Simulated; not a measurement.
The calculation used DFT PBE, scalar-relativistic, plane waves, PAW. All cells share a 420 eV cutoff and Γ-centred k meshes spaced about 0.3 Å⁻¹ or finer (0.25 for metals, 2π included). No spin polarisation in the final relaxations.

All energies are static (0 K, no zero-point motion). All come from trial cells, and lower structures may exist.

Question: Order these relaxed structures of In₃GaAs₄ by energy, lowest first, with the energy over the lowest of them.
A. Space group R3m (No. 160), trigonal, a = 4.299 Å, c = 42.190 Å. Around In on its first site lie 4 As at 2.65–2.67 Å; In on its second site has 4 As at 2.65–2.68 Å; Ga is surrounded by 4 As at 2.49–2.59 Å; As on its first site has 4 In at 2.65–2.67 Å; 4 more sites not described.
B. Space group P3m1 (No. 156), trigonal, a = 4.288 Å, c = 14.137 Å. In on its first site is surrounded by 4 As at 2.65–2.68 Å; In on its second site has 4 As at 2.65–2.68 Å; Ga has 4 As at 2.50–2.59 Å; As on its first site has 1 Ga at 2.50 Å and 3 In at 2.65 Å; 4 more sites not described.
C. Space group I-42m (No. 121), tetragonal, a = 6.077 Å, c = 12.138 Å. In on a site of symmetry -42m has 4 As at 2.69 Å; In on a site of symmetry -4 is surrounded by 4 As at 2.67 Å; Ga is surrounded by 4 As at 2.51 Å; around As lie 1 Ga at 2.51 Å and 3 In at 2.67–2.69 Å.

Answer: C (0 meV/atom), A (13 meV/atom), B (23 meV/atom). Forms: C In and Ga ordered on zinc blende sites, I-42m; A In and Ga ordered on zinc blende sites, R3m; B In and Ga ordered on wurtzite sites, P3m1. Counting As atoms around Ga and In (those within 1.25 times the shortest such distance or 1.15 times the sum of covalent radii, 1.27 where that leaves under three): C has In 4, Ga 4; A has In 4, Ga 4; B has In 4, Ga 4.

With atoms moved at random, I-42m came back. Without a clear test, and held by symmetry: R3m and P3m1.

Some types were kept out of the candidates beforehand, so the set may lack a known form.

Cost: 6 of the runs behind this (PBE cell relaxation; inputs of 8 atoms) needed 92 s to 9 min of wall time each (median 5.1 min), on 1 to 4 threads of Arm Neoverse V1. Launch command of the longest: `dft run input.yaml --threads 1 --pin off --max-ram 2560MiB --backend cpu --events-out ev --progress --plain --runs-dir out`. The hosts were shared, and the program was a development build.
